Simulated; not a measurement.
input.yaml

```yaml
crystal:
  lattice:
    - [-1.9968533131, 1.9968533131, 1.9968533131]
    - [1.9968533131, -1.9968533131, 1.9968533131]
    - [1.9968533131, 1.9968533131, -1.9968533131]
  atoms:
    - { symbol: Bi, position: [0.0, 0.0, 0.0] }
hamiltonian:
  xc: lda
  pseudopotentials:
    kind: paw
    paw:
      Bi: "pseudopotentials/Bi.paw"
basis:
  ecutwfc: 420
  fft_grid_basis: typed
kpoints:
  mp_grid: { grid: [11, 11, 11], shift: [0, 0, 0] }
magnetization:
  spin_polarized: false
scf:
  occupations: { method: fermi_dirac, width: 0.1 }
relax:
  max_steps: 60
  f_tol: 0.01
  cell: {}
```

Output

```
Warning: the record states the generating functional pbe (its physics header spells it `PBE`), which answers neither for hamiltonian.xc's functional nor for the lda family's — results may be inconsistent (PPs are generated against a specific XC)
Engine: dft, aarch64-unknown-linux-gnu
Pseudopotentials: kind: paw
Pseudopotential: Bi, paw, valence charge 15, recommended cutoff 420 eV (normal) 
Functional definition: SPW92
  exchange = slater_x
  correlation = pw_c
Crystal: 1 atoms, lattice volume = 31.849 Å³
Basis set: ecut = 420 eV, 627 PW (Γ)
Bands: 12, of which v1, the nominal top of the filled ones, is band 8 counted from 1 (7 counted from 0)
Symmetry: 48 space group operations
Space group: Im-3m (ITA 229), of the structure as read, at distance tolerance 3.2e-5 Å
k-points: 56 of 1331
Non-local potential: Bi, projectors of the file, l = 0: 2, l = 1: 2, l = 2: 2, l = 3: 2
PAW form: soft (Blöchl's): semilocal exchange-correlation on the pseudo side does not see the compensation charge
PAW frozen core: Bi, regenerated for the run's functional, and the local potential with it (the file was generated under x = pbe(κ = 0.804, μ = 0.2195149727645171), c = pbe(β = 0.06672455060314922))
PAW one-centre angular grid: Bi, 590 points (default); XC on 64 Gauss nodes
Initial density: superposition of atomic densities (neutral atoms: chi_scale 0, normalization atom), corrected by the library's trained network
Initial wavefunctions: pseudopotential atomic-orbital guess
Functional: x = slater, c = lda
SCF iter   1: F=—  HF=-12085.737261 eV  |F-HF|=—  |Δ(HF+E_count)|=         —  Δρ=3.00e-3  dr2=1.42e-3  ethr=1.77e-3  ⟨swp⟩=5.4  Hψ=3842  notcnv=0
SCF iter   2: F=—  HF=-12085.736631 eV  |F-HF|=—  |Δ(HF+E_count)|=   6.31e-4  Δρ=1.85e-3  dr2=5.56e-4  ethr=9.46e-6  ⟨swp⟩=2.5  Hψ=1500  notcnv=0
SCF iter   3: F=—  HF=-12085.736530 eV  |F-HF|=—  |Δ(HF+E_count)|=   1.01e-4  Δρ=4.45e-4  dr2=5.50e-5  ethr=3.71e-6  ⟨swp⟩=2.0  Hψ=988  notcnv=0
SCF iter   4: F=—  HF=-12085.736494 eV  |F-HF|=—  |Δ(HF+E_count)|=   3.54e-5  Δρ=1.67e-4  dr2=1.11e-5  ethr=3.67e-7  ⟨swp⟩=3.0  Hψ=1131  notcnv=0
SCF iter   5: F=—  HF=-12085.736490 eV  |F-HF|=—  |Δ(HF+E_count)|=   4.17e-6  Δρ=2.91e-5  dr2=3.77e-7  ethr=7.38e-8  ⟨swp⟩=2.8  Hψ=1151  notcnv=0
SCF iter   6: F=-12085.736490 eV  HF=-12085.736490 eV  |F-HF|=2.05e-8  |Δ(HF+E_count)|=   1.07e-7  Δρ=1.02e-5  dr2=2.47e-8  ethr=6.67e-10  ⟨swp⟩=4.9  Hψ=2267  notcnv=0
SCF 1 converged in 6 iterations: F = -12085.736490 eV  dr2 = 2.47e-8
relax step   1: F+E_penalty+E_count = -12085.73648993 eV  Δ(F+E_penalty+E_count) = +0.000e0 eV  max|allowed force component| = 0.000e0 eV/Å  Δτ_max = 0.0000 Å  P = -4.235 GPa  Ω = 31.849 Å³  (6 SCF iters, dr2 threshold 1.00e-7 eV, accepted)
Crystal: 1 atoms, lattice volume = 28.878 Å³
...
SCF iter   3: F=-12085.771795 eV  HF=-12085.771795 eV  |F-HF|=2.56e-10  |Δ(HF+E_count)|=   3.15e-8  Δρ=3.35e-6  dr2=2.89e-9  ethr=4.69e-10  ⟨swp⟩=4.2  Hψ=2043  notcnv=0
SCF 4 converged in 3 iterations: F = -12085.771795 eV  dr2 = 2.89e-9
relax step   4: F+E_penalty+E_count = -12085.77179453 eV  Δ(F+E_penalty+E_count) = -5.407e-5 eV  max|allowed force component| = 0.000e0 eV/Å  Δτ_max = 0.0000 Å  P = -0.005 GPa  Ω = 29.401 Å³  energy of the carried Pulay correction = +4.049e-4 eV  (3 SCF iters, dr2 threshold 7.03e-8 eV, accepted)
Initial wavefunctions: pseudopotential atomic-orbital guess (no wavefunctions were taken with the density)
iter 1 solved again at ethr=1.40e-7 eV; its pass at ethr=3.10e-3 eV (dr2=2.10e-5 eV) is discarded
SCF iter   1: F=—  HF=-12085.771334 eV  |F-HF|=—  |Δ(HF+E_count)|=         —  Δρ=1.02e-4  dr2=5.85e-7  ethr=1.40e-7  ⟨swp⟩=3.1  Hψ=5802  notcnv=0
SCF iter   2: F=—  HF=-12085.771362 eV  |F-HF|=—  |Δ(HF+E_count)|=   2.80e-5  Δρ=5.24e-5  dr2=1.42e-7  ethr=3.90e-9  ⟨swp⟩=2.5  Hψ=1089  notcnv=0
SCF iter   3: F=—  HF=-12085.771362 eV  |F-HF|=—  |Δ(HF+E_count)|=   1.66e-9  Δρ=5.50e-6  dr2=2.14e-9  ethr=9.46e-10  ⟨swp⟩=2.1  Hψ=1013  notcnv=0
SCF iter   4: F=—  HF=-12085.771362 eV  |F-HF|=—  |Δ(HF+E_count)|=  1.58e-10  Δρ=3.89e-7  dr2=3.27e-11  ethr=1.42e-11  ⟨swp⟩=2.0  Hψ=810  notcnv=0
SCF iter   5: F=-12085.771362 eV  HF=-12085.771362 eV  |F-HF|=9.09e-12  |Δ(HF+E_count)|=  6.55e-11  Δρ=8.08e-8  dr2=1.20e-12  ethr=1.00e-12  ⟨swp⟩=6.2  Hψ=2761  notcnv=0
SCF 5 converged in 5 iterations: F = -12085.771362 eV  dr2 = 1.20e-12
relax step   5: F+E_penalty+E_count = -12085.77136166 eV  Δ(F+E_penalty+E_count) = +4.329e-4 eV  max|allowed force component| = 0.000e0 eV/Å  Δτ_max = 0.0000 Å  P = -0.003 GPa  Ω = 29.401 Å³  stress off target by 3.28e-3 GPa  SCF on the basis re-selected at this cell (its energy is not comparable with the rows above)  (5 SCF iters)
basis re-selected at this cell: Δ(F+E_penalty+E_count) = +4.329e-4 eV, ΔP = +0.002 GPa vs the last step (what re-selecting the basis moved, of the pressure what is left beyond the Pulay correction that the steps carried, after the strain that the cell walked since its last selection, with what the two solves' SCF thresholds leave and, on support functions, any second-order correction that the steps lacked; it is no measure of the basis error at this ecutwfc). This SCF's stress stands 3.28e-3 GPa from its target on what of the cell is left free (relax.cell.stress_tol is 5.00e-2 GPa) and its largest allowed force component is 0.00e0 eV/Å (relax.f_tol is 1.00e-2 eV/Å): within both
SCF converged after 5 iterations
Free energy (F): -12085.771362 eV
Harris-Foulkes:  -12085.771362 eV  (|F-HF|=9.09e-12)
Internal energy: -12085.746921 eV  (E = F + TS)
E sigma→0 (E₀):  -12085.759142 eV
Entropy (-TS):   -0.024440 eV (-24.440 meV/atom)
Fermi energy:    12.323414 eV
--- Per-component energies (eV) ---
  E_band       = -72.969016
  E_kinetic    = 303.937352
  E_local      = -1360.658462  (includes V_loc(G=0)·N_el)
  E_nonlocal   = 563.702526
  E_hartree    = 427.239077
  E_xc         = -151.211843
  E_vxc        = -145.544230  (∫ρ·V_xc dr)
  E_paw        = -10352.681941  (= ΣΔE_a)
  E_vpaw       = -288.883805  (= ΣTr[D̂ρ^β])
  E_aug_tail   = -0.000530  (compensation charges beyond the density's cutoff)
  E_ewald      = -1516.068216
  E_core_change = -0.004885  (= ΣΔE_core)
  E_smearing   = -0.024440  (= −TS)
  E_closure    = 0.000000  (closes the sum)
  Σ components = -12085.771362   (vs F -12085.771362, Δ=0.00e0)
--- Forces (eV/Å), atoms counted from 1 ---
  atom   1  Bi     0.00000000    -0.00000000    -0.00000000
  max |Σ_I F_I| component: 3.45e-31 eV/Å
--- Stress (GPa, compression-positive) ---
       -0.003278      -0.000000       0.000000
       -0.000000      -0.003278      -0.000000
        0.000000       0.000000      -0.003278
  P = ⅓ Tr σ = -0.0033 GPa (-0.033 kbar)
--- Relaxed structure (4 steps of the walk, 4 accepted, 1 SCFs on fresh bases) ---
  F+E_penalty+E_count = -12085.77136166 eV   max|allowed force component| = 0.000e0 eV/Å   (the final SCF, on the basis selected at the relaxed cell)
  cell:  # Å, volume = 29.4006 Å³
    - [-1.94430995286504, 1.94430995286504, 1.94430995286504]
    - [1.94430995286504, -1.94430995286504, 1.94430995286504]
    - [1.94430995286504, 1.94430995286504, -1.94430995286504]
  atoms:
    - { symbol: Bi, position: [0.0, 0.0, 0.0] }
```

The run behind this needed 3.3 s of wall time on 2 threads (processor not recorded). The program was a development build.
